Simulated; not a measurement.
K2SeO3, a known structure type with other elements, at an estimated volume

```xyz
12
Lattice="3.0678 5.3136 0.0000 -3.0678 5.3136 0.0000 0.0000 0.0000 6.9076" Properties=species:S:1:pos:R:3 pbc="T T T"
K     0.0000    0.0000    0.0000
O     0.4798    2.0277    1.7925
O     1.0719    4.7153    1.7925
O    -1.5517    3.8842    1.7925
O    -0.4798    8.5995    5.1151
O    -1.0719    5.9119    5.1151
O     1.5517    6.7430    5.1151
K    -0.0003    3.5426    4.3145
K     0.0003    7.0846    2.5931
Se   -0.0003    3.5426    0.9966
Se    0.0003    7.0846    5.9110
K     0.0000    0.0000    3.4538
```

The numbers come from plane-wave PAW DFT: PBE, no spin polarisation, 420 eV, 5×5×4 Γ-centred k points, cold occupations (width 0.0578 eV). Nothing was relaxed.

Q: Is the cell too large or too small?

A: The pressure is -1.8 GPa (compression positive), so with the atoms held at these fractions the cell would first shrink; the forces are large, so a full relaxation may end otherwise.

Q: Which orbitals make up the band edges?

A: Within 0.7 eV of the edges, the states project mainly on O p (91 %) below the gap and on Se p (46 %) and O p (31 %) above it.

Q: What do density and ELF say about some of the short contacts?

A: O–Se at 1.78 Å: least valence density 1.21 e/Å³ and ELF 0.67 there, a shared, covalent-like contact. K–O at 2.66 Å: least valence density 0.13 e/Å³ and ELF 0.04 there, a closed-shell (ionic or weak) contact. These are pseudo-fields; inside the PAW spheres they differ from the all-electron ones.

Q: What is the formation energy?

A: -1.45 eV an atom against the elements' usual phases (free molecules for gases, crystals otherwise, with no correction for O₂ or N₂), so it is bound against them; other compounds may still compete. Relaxing would lower it.

Q: Metal or insulator? Give the gap.

A: The gap is 4.07 eV, indirect (the least direct gap found is 4.30 eV).

Q: Which atom feels the largest force, and which way?

A: The largest is on Se10 (and as large on other atoms): 2.51 eV/Å, components (0.00, 0.00, 2.51). It makes 63° with the line to a nearest neighbour, O4 at 1.78 Å.

Origin: a known structure type with other elements, at an estimated volume, so it need not be a known compound. Caveats: atoms or cell far from equilibrium.

Timing: the run behind this (12 atoms in its input) took 35 s of wall time on one thread (processor not recorded). The program was a development build.
